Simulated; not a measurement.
The guess for Sb2O5 was made by a generator: random cell by space group and Wyckoff sites (R-3m, No. 166). Lengths were set from tabulated atomic sizes, so they are only a guess.

```cif
data_structure
_symmetry_space_group_name_H-M 'R-3m:H'
_symmetry_Int_Tables_number 166
_cell_length_a 6.1632
_cell_length_b 6.1632
_cell_length_c 14.8198
_cell_angle_alpha 90.000
_cell_angle_beta 90.000
_cell_angle_gamma 120.000
_cell_volume 487.51
loop_
_atom_site_label
_atom_site_type_symbol
_atom_site_symmetry_multiplicity
_atom_site_Wyckoff_symbol
_atom_site_fract_x
_atom_site_fract_y
_atom_site_fract_z
_atom_site_occupancy
Sb1 Sb 6 c 0.33333 0.66667 0.80348 1
O1 O 9 d 0.16667 0.33333 0.83333 1
O2 O 3 a 0.00000 0.00000 0.00000 1
O3 O 3 b 0.33333 0.66667 0.16667 1
```

All numbers below come from DFT PBE, scalar-relativistic, plane waves, PAW. Cutoff 420 eV, Gaussian smearing, Γ-centred meshes. Cell and atoms relax first on a coarse mesh and then on a finer one. In between, the cell is made exact in the group found at 0.06 Å. In metals the finer mesh still leaves noise of several meV/atom or more. The steps can't lower the symmetry of their start. No spin polarisation.

A guess keeps its type if space group and coordination stay and the shape of the cell changes little (axis ratios within about 15 %, angles within 6°); the volume may change.

**Question.** Does it keep its structure type, or change into something else?

**Answer.** It keeps its type. The symmetry stays R-3m (No. 166). The volume per atom grows by 12.7 %, from 23.2 to 26.2 Å³. The shortest distance goes from 1.83 Å (Sb–O) to 1.95 Å (Sb–O). The ratio c/a of the conventional cell changes by a factor of 1.07. Counting neighbours within 15 % of an atom's shortest distance, the start has O 2/6, Sb 4 and the end O 2/6, Sb 4.

The last run used a 6×6×6 mesh for its 7-atom cell and Gaussian smearing of 0.10 eV. These runs have no spin–orbit coupling, which can matter for Sb. O stands nearly free of neighbours here, and without spin polarisation the energy of such atoms comes out too high. The cell is a metal run without spin; a magnetic state may lie lower. Symmetry constrained the relaxation, so the result can be a saddle point.

In counts of neighbours, a slash parts the counts of unlike sites.

Wall-clock times with 7 atoms in the input, where recorded: PBE single point, 2.7 s; PBE cell relaxation (2 runs), 21 to 32 s each. They ran on one thread of Intel Xeon Platinum 8488C (Sapphire Rapids). Launch command: `dft run input.yaml --threads 1 --pin off --max-ram 2560MiB --backend cpu --events-out ev --progress --plain --runs-dir out`. Each time covers all that its run computed. The hosts were shared, and the program was a development build.
